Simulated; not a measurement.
Computed with an electronic-structure code, DFT PBE, scalar-relativistic, plane waves, PAW. All cells share a 420 eV cutoff and Γ-centred k meshes spaced at most about 0.3 Å⁻¹ (about 0.25 or finer for metals, 2π included). No spin polarisation.

Each guess is relaxed in cell and atoms at zero pressure, on a coarse mesh first where it starts far from rest and then on a converged one. The steps can't lower the symmetry of the start, but it can rise. Energies are static (0 K, no zero-point motion).

Two unrelaxed guesses for Sc₄SiN:

A.

```
CELL_PARAMETERS angstrom
0.00000 3.57412 3.57412
3.57412 0.00000 3.57412
3.57412 3.57412 0.00000
ATOMIC_POSITIONS crystal
Sc 0.87761 0.37413 0.37413
Sc 0.37413 0.37413 0.37413
Sc 0.37413 0.87761 0.37413
Sc 0.37413 0.37413 0.87761
Si 0.00000 0.00000 0.00000
N 0.75000 0.75000 0.75000
```

B.

```
CELL_PARAMETERS angstrom
0.00000 3.71107 3.71107
3.71107 0.00000 3.71107
3.71107 3.71107 0.00000
ATOMIC_POSITIONS crystal
Sc 0.61900 0.12700 0.12700
Sc 0.12700 0.12700 0.12700
Sc 0.12700 0.61900 0.12700
Sc 0.12700 0.12700 0.61900
Si 0.50000 0.50000 0.50000
N 0.00000 0.00000 0.00000
```

Task: Which guess leads to the lower structure, and by how much?

Result: B ends lower, by 0.68 eV/atom. A: F-43m at 15.2 Å³/atom → F-43m at 19.2 Å³/atom; B: F-43m at 17.0 Å³/atom → F-43m at 28.7 Å³/atom. Counting Sc or Si atoms around N (for each partner element, those within 1.25 times its shortest distance or 1.15 times the sum of covalent radii, where it is the nearest in units of that sum or under 1.3; the shortest distance is added where it is long for a bond), the end of A has N 12 from 3.2 Å and the end of B has N 4. End of A. Conventional cell: a = 7.718 Å. Sc has 6 Sc at 2.71–2.75 Å, 3 Si at 3.20 Å and 3 N at 3.20 Å; Si is surrounded by 12 Sc at 3.20 Å and 4 N at 3.34 Å; N is surrounded by 12 Sc at 3.20 Å and 4 Si at 3.34 Å. End of B. Conventional cell: a = 8.828 Å. Sc has 1 N at 1.99 Å, 3 Sc at 2.99 Å, 3 Sc at 3.25 Å and 3 Si at 3.65 Å; around Si lie 12 Sc at 3.65 Å; N is surrounded by 4 Sc at 1.99 Å.

Ends held by symmetry can be saddle points. Neither end is the lowest form computed: that has space group P4/mmm (No. 123) and lies 0.72 eV/atom below the better end. Even the lowest of the cells shown lies +0.25 eV/atom against the elements. A magnetic state wasn't ruled out in cells without spin, among them F-43m at 28.7 Å³/atom, F-43m at 19.2 Å³/atom. Some structure types and database cells were kept out of the candidates from the start, so a known form may be missing.
